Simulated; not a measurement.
Structure: an ordered 4-atom cell of KNaBr2 on the rocksalt lattice (R-3m), at its r2SCAN minimum. The symmetry is R-3m (No. 166, trigonal); conventional cell a = 4.418 Å, c = 21.961 Å, 30.94 Å³ an atom. Na has 6 Br at 3.03 Å; K has 6 Br at 3.25 Å; Br has 3 Na at 3.03 Å and 3 K at 3.25 Å.

```
Na K Br
1.0
     2.20921    1.27549    7.32030
    -2.20921    1.27549    7.32030
     0.00000   -2.55098    7.32030
Na K Br
1 1 2
Cartesian
  2.2092 1.2755 7.3203
  0.0000 0.0000 10.9804
  0.0000 0.0000 5.6818
  0.0000 0.0000 16.2791
```

The questions ask for values computed with a plane-wave code on this geometry. The calculation is non-magnetic, and the structure need not be a phase that has been made.

Problem. What gap does PBE give, and where are the band edges?

Solution. The PBE gap is direct at Γ: 4.26 eV.

Problem. What does PBE+SOC give for the gap (8×8×8 mesh)?

Solution. The PBE+SOC gap is direct at Γ: 4.09 eV. The gap differs by -0.17 eV from PBE's.

Problem. How does the gap change from PBE to r2SCAN (8×8×8)?

Solution. r2SCAN gives a direct gap of 4.96 eV at Γ. The gap differs by +0.70 eV from PBE's.

Problem. What does G0W0@PBE with 369 empty bands, a screening cutoff of 120 eV and a 4×4×4 mesh give?

Solution. 6.68 eV (PBE's gap over the path plus the quasiparticle shift read on the mesh). G0W0 moves the gap on the mesh from 4.26 eV (PBE) to 6.68 eV (direct at Γ). Renormalisation factors Z lie between 0.80 and 0.85. G0W0 values are finite-basis, finite-mesh values.

Problem. What are ε∞ and the Born charges with PBE?

Solution. ε∞: 2.71 along x and y, 2.73 along z. Born charges, averaged over directions: Na +1.14, K +1.13, Br -1.13 e.

Only the levels marked +SOC include spin-orbit coupling.

Time and hardware: 7 timed runs behind this (inputs of 4 atoms) took 7.5 s to 7.8 min of wall time each (median 28 s), on 2 threads (processor not recorded). Of these: PBE band structure, 7.5 s; PBE relaxation, 9.6 s; r2SCAN single point, 12 s; r2SCAN relaxation, 28 s. The times give a sense of scale, and aren't a controlled comparison. The program was a development build.
